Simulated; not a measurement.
Theory: DFT PBE, scalar-relativistic, plane waves, PAW. All cells share a 420 eV cutoff and Γ-centred k meshes spaced at most about 0.3 Å⁻¹ (about 0.25 or finer for metals, 2π included). Spin is collinear in cells that carry moments; the others ran without spin or lost their moments.

All energies are static (0 K, no zero-point motion).

Question: Which of these relaxed structures of MnB5 is the lowest in energy?
1.
(no moments)
```cif
data_structure
_symmetry_space_group_name_H-M 'P-6m2'
_symmetry_Int_Tables_number 187
_cell_length_a 3.9892
_cell_length_b 3.9892
_cell_length_c 4.1506
_cell_angle_alpha 90.000
_cell_angle_beta 90.000
_cell_angle_gamma 120.000
_cell_volume 57.20
loop_
_atom_site_label
_atom_site_type_symbol
_atom_site_symmetry_multiplicity
_atom_site_Wyckoff_symbol
_atom_site_fract_x
_atom_site_fract_y
_atom_site_fract_z
_atom_site_occupancy
Mn1 Mn 1 b 0.00000 0.00000 0.50000 1
B1 B 3 k 0.47343 0.52657 0.50000 1
B2 B 2 i 0.66667 0.33333 0.79822 1
```

2.
(parallel moments up to 2.0 μB)
```cif
data_structure
_symmetry_space_group_name_H-M 'P6/mmm'
_symmetry_Int_Tables_number 191
_cell_length_a 4.1847
_cell_length_b 4.1847
_cell_length_c 2.9221
_cell_angle_alpha 90.000
_cell_angle_beta 90.000
_cell_angle_gamma 120.000
_cell_volume 44.32
loop_
_atom_site_label
_atom_site_type_symbol
_atom_site_symmetry_multiplicity
_atom_site_Wyckoff_symbol
_atom_site_fract_x
_atom_site_fract_y
_atom_site_fract_z
_atom_site_occupancy
Mn1 Mn 1 a 0.00000 0.00000 0.00000 1
B1 B 3 f 0.50000 0.00000 0.00000 1
B2 B 2 d 0.33333 0.66667 0.50000 1
```

3.
(no moments)
```cif
data_structure
_symmetry_space_group_name_H-M 'R-3m:H'
_symmetry_Int_Tables_number 166
_cell_length_a 2.9040
_cell_length_b 2.9040
_cell_length_c 17.8535
_cell_angle_alpha 90.000
_cell_angle_beta 90.000
_cell_angle_gamma 120.000
_cell_volume 130.39
loop_
_atom_site_label
_atom_site_type_symbol
_atom_site_symmetry_multiplicity
_atom_site_Wyckoff_symbol
_atom_site_fract_x
_atom_site_fract_y
_atom_site_fract_z
_atom_site_occupancy
Mn1 Mn 3 a 0.00000 0.00000 0.00000 1
B1 B 3 b 0.33333 0.66667 0.16667 1
B2 B 6 c 0.33333 0.66667 0.25671 1
B3 B 6 c 0.00000 0.00000 0.23768 1
```

4.
(parallel moments up to 1.8 μB)
```cif
data_structure
_symmetry_space_group_name_H-M 'R-3m:H'
_symmetry_Int_Tables_number 166
_cell_length_a 2.9222
_cell_length_b 2.9222
_cell_length_c 18.0614
_cell_angle_alpha 90.000
_cell_angle_beta 90.000
_cell_angle_gamma 120.000
_cell_volume 133.57
loop_
_atom_site_label
_atom_site_type_symbol
_atom_site_symmetry_multiplicity
_atom_site_Wyckoff_symbol
_atom_site_fract_x
_atom_site_fract_y
_atom_site_fract_z
_atom_site_occupancy
Mn1 Mn 3 a 0.00000 0.00000 0.00000 1
B1 B 3 b 0.33333 0.66667 0.16667 1
B2 B 6 c 0.33333 0.66667 0.25577 1
B3 B 6 c 0.00000 0.00000 0.23934 1
```

5.
(parallel moments up to 2.0 μB)
```cif
data_structure
_symmetry_space_group_name_H-M 'P-6m2'
_symmetry_Int_Tables_number 187
_cell_length_a 2.9358
_cell_length_b 2.9358
_cell_length_c 6.0600
_cell_angle_alpha 90.000
_cell_angle_beta 90.000
_cell_angle_gamma 120.000
_cell_volume 45.23
loop_
_atom_site_label
_atom_site_type_symbol
_atom_site_symmetry_multiplicity
_atom_site_Wyckoff_symbol
_atom_site_fract_x
_atom_site_fract_y
_atom_site_fract_z
_atom_site_occupancy
Mn1 Mn 1 a 0.00000 0.00000 0.00000 1
B1 B 1 d 0.33333 0.66667 0.50000 1
B2 B 2 h 0.33333 0.66667 0.76418 1
B3 B 2 i 0.66667 0.33333 0.71710 1
```

Answer: 4. The next of these, cell 3, lies 33 meV/atom higher. Forms: cell 4 R-3m; cell 3 R-3m; cell 5 P-6m2; cell 1 P-6m2; cell 2 P6/mmm. Counting B atoms around Mn (those within 1.25 times the shortest such distance or 1.15 times the sum of covalent radii; a plus sign parts nearer from farther groups): cell 4 has Mn 6+6; cell 3 has Mn 6+6; cell 5 has Mn 12; cell 1 has Mn 6; cell 2 has Mn 6. Cell 4 holds B–B nets (shortest 1.61 Å); cell 3 holds B–B nets (shortest 1.61 Å); cell 5 holds B–B nets (shortest 1.60 Å); cell 1 holds B–B bonds in all directions (shortest 1.68 Å); cell 2 holds B–B bonds in all directions (shortest 1.90 Å). All come from invented guesses. Even the lowest of the cells shown lies +0.09 eV/atom against the elements.

For metals, differences of a few meV/atom aren't resolved. A magnetic state wasn't ruled out in cells without spin, among them P-6m2 at 9.5 Å³/atom. The magnetic state reached may not be the lowest. Cells relaxed within their symmetry can be saddle points. Some types were kept out of the candidates beforehand, so the set may lack a known form.
